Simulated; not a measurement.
Native point defects of β-Si3N4 under both growth limits

Calculated with an electronic-structure code (density functional theory, PAW, plane waves); no spin–orbit coupling unless a column names it. Supercell of about 43 atoms, the single k point (¼, ¼, ¼) without its symmetry partners; each charge state relaxed with PBEsol, HSE06 on those atoms; monopole and alignment terms included (assumed dielectric constant 8). The valence top and gap of the host come from its small cell on a dense mesh, with the band extrema sought between the mesh points, lined up by the mean potential; the HSE06 gap is 5.76 eV and the formation enthalpy of one formula unit from the elements ΔH = -8.33 eV. E₀ is the formation energy with both elements as reservoirs and the Fermi level at the valence top. States whose charge sits in a host band, or whose spin is in doubt, are left out.

| defect | change in Si atoms | change in N atoms | charge q | E₀ (eV) | moment (μB) | nearest atoms at the end (Å) |
| --- | --- | --- | --- | --- | --- | --- |
| N started at a second open point | 0 | 1 | +1 | 5.50 | 0 (no spin) | N 1.39, Si 1.77, N 2.08 |
| N started in the widest void | 0 | 1 | +1 | 4.60 | 0 (no spin) | N 1.59, N 1.64, Si 2.15 |
| N started in the widest void | 0 | 1 | 0 | 5.75 | 1.0 | N 1.48, Si 1.98, N 2.46 |
| N started in the widest void | 0 | 1 | −1 | 7.93 | 0 (no spin) | N 1.49, Si 1.66, Si 1.98 |
| N started in the widest void | 0 | 1 | −2 | 12.09 | 1.0 | Si 1.76, Si 1.79, N 2.17 |
| N started in the widest void | 0 | 1 | −3 | 14.67 | 0 (no spin) | Si 1.77, Si 1.77, Si 1.81 |
| Si started at a second open point | 1 | 0 | +3 | 2.80 | 1.0 | N 1.74, N 1.74, N 1.77 |
| Si started at a second open point | 1 | 0 | +2 | 3.74 | 0 (no spin) | N 1.77, N 1.77, N 1.81 |
| Si started at a second open point | 1 | 0 | +1 | 7.21 | 1.0 | N 1.81, N 1.81, N 1.89 |
| Si started at a second open point | 1 | 0 | 0 | 9.75 | 0 (no spin) | N 1.69, N 2.03, Si 2.16 |
| Si started in the widest void | 1 | 0 | +2 | 1.39 | 0 (no spin) | N 2.08, N 2.08, N 2.49 |
| Si started in the widest void | 1 | 0 | +1 | 3.36 | 1.0 | N 2.50, N 2.52, N 2.52 |
| Si started in the widest void | 1 | 0 | 0 | 6.82 | 0 (no spin) | N 2.15, N 2.18, Si 2.37 |
| Si started in the widest void | 1 | 0 | −1 | 11.13 | 1.0 | N 2.13, Si 2.30, N 2.64 |
| Si started on a N site | 1 | -1 | +2 | 5.24 | 1.0 | N 2.17, N 2.44, Si 2.47 |
| Si started on a N site | 1 | -1 | +1 | 6.56 | 0 (no spin) | Si 2.12, Si 2.12, Si 2.16 |
| Si started on a N site | 1 | -1 | 0 | 8.74 | 1.0 | Si 2.09, Si 2.09, Si 2.12 |
| Si started on a N site | 1 | -1 | −1 | 11.89 | 0 (no spin) | Si 2.09, Si 2.09, Si 2.10 |
| a N vacancy at (0.333, 0.667, 0.417) | 0 | -1 | +3 | 3.09 | 0 (no spin) | Si 2.30, Si 2.30, Si 2.32 |
| a N vacancy at (0.333, 0.667, 0.417) | 0 | -1 | +1 | 3.12 | 0 (no spin) | Si 1.71, Si 1.75, Si 1.75 |
| a N vacancy at (0.333, 0.667, 0.417) | 0 | -1 | 0 | 5.88 | 1.0 | Si 1.46, Si 1.71, Si 1.74 |
| a N vacancy at (0.333, 0.667, 0.417) | 0 | -1 | −1 | 9.15 | 0 (no spin) | Si 1.22, Si 1.68, Si 1.73 |
| a N vacancy at (0.700, 0.670, 0.417) | 0 | -1 | +3 | 3.46 | 0 (no spin) | Si 2.10, Si 2.11, Si 2.60 |
| a N vacancy at (0.700, 0.670, 0.417) | 0 | -1 | +1 | 3.39 | 0 (no spin) | Si 1.72, Si 1.73, Si 1.84 |
| a N vacancy at (0.700, 0.670, 0.417) | 0 | -1 | 0 | 5.72 | 1.0 | Si 1.52, Si 1.66, Si 1.82 |
| a N vacancy at (0.700, 0.670, 0.417) | 0 | -1 | −1 | 8.58 | 0 (no spin) | Si 1.34, Si 1.67, Si 1.76 |
| a Si vacancy | -1 | 0 | +1 | 12.63 | 5.0 | N 1.81, N 1.82, N 1.86 |
| a Si vacancy | -1 | 0 | −4 | 21.44 | 0 (no spin) | N 1.80, N 1.87, N 1.90 |
| an added N started as a split pair with a N atom | 0 | 1 | +1 | 4.13 | 2.0 | N 1.40, Si 2.37, Si 2.54 |
| an added N started as a split pair with a N atom | 0 | 1 | 0 | 5.61 | 1.0 | N 1.34, Si 1.67, Si 1.79 |
| an added N started as a split pair with a N atom | 0 | 1 | −1 | 7.60 | 0 (no spin) | N 1.53, Si 1.68, Si 1.77 |
| an added N started as a split pair with a N atom | 0 | 1 | −3 | 15.40 | 0 (no spin) | Si 1.77, Si 1.77, Si 1.81 |

The crystal is stable while 3Δμ(Si) + 4Δμ(N) = ΔH with both Δμ ≤ 0 (other compounds ignored), and E = E₀ − ΣΔn·Δμ + q·E_F.

Problem. At the Si-rich limit (Δμ(Si) = 0.00, Δμ(N) = -2.08 eV) with the Fermi level at mid-gap (2.88 eV), which two kinds of defect in the table cost least?

Solution. a N vacancy at (0.700, 0.670, 0.417), q = −1: 3.62 eV; Si started in the widest void, q = +1: 6.24 eV. Other charges of the first lie within the errors. For the first, exp(−E/kT) is about 6e-19 a site at 1000 K, without vibrational entropy.

Problem. At the N-rich limit (Δμ(Si) = -2.78, Δμ(N) = 0.00 eV) with the Fermi level at mid-gap (2.88 eV), which two kinds of defect in the table cost least?

Solution. an added N started as a split pair with a N atom, q = −1: 4.72 eV; a N vacancy at (0.700, 0.670, 0.417), q = −1: 5.70 eV. For the first, exp(−E/kT) is about 2e-24 a site at 1000 K, without vibrational entropy.

Listed in one or two charges only, so possibly lower in others: N started at a second open point; a Si vacancy.

Not in the table: N on the Si site.

The answers range over the table alone; defects and charges missing from it could lie lower. One k point, a small cell and PBEsol atoms leave errors of several tenths of an eV, and HSE06's gap error moves the conduction edge.

Timing: 28 of the runs behind this (HSE06 single point; inputs of 2 to 43 atoms) needed 4.8 s to 1.8 min of wall time each (median 42 s), on 2 to 8 threads of Arm Neoverse V2 (where recorded), plus one NVIDIA GB200 or GB300 GPU for 7 of the runs. Launch command of the longest: `dft run in.yaml --threads 7 --pin off --max-ram 13300MiB --runs-dir r --events-out ev --progress --plain`. Some machines were shared with other jobs. The program was a development build.
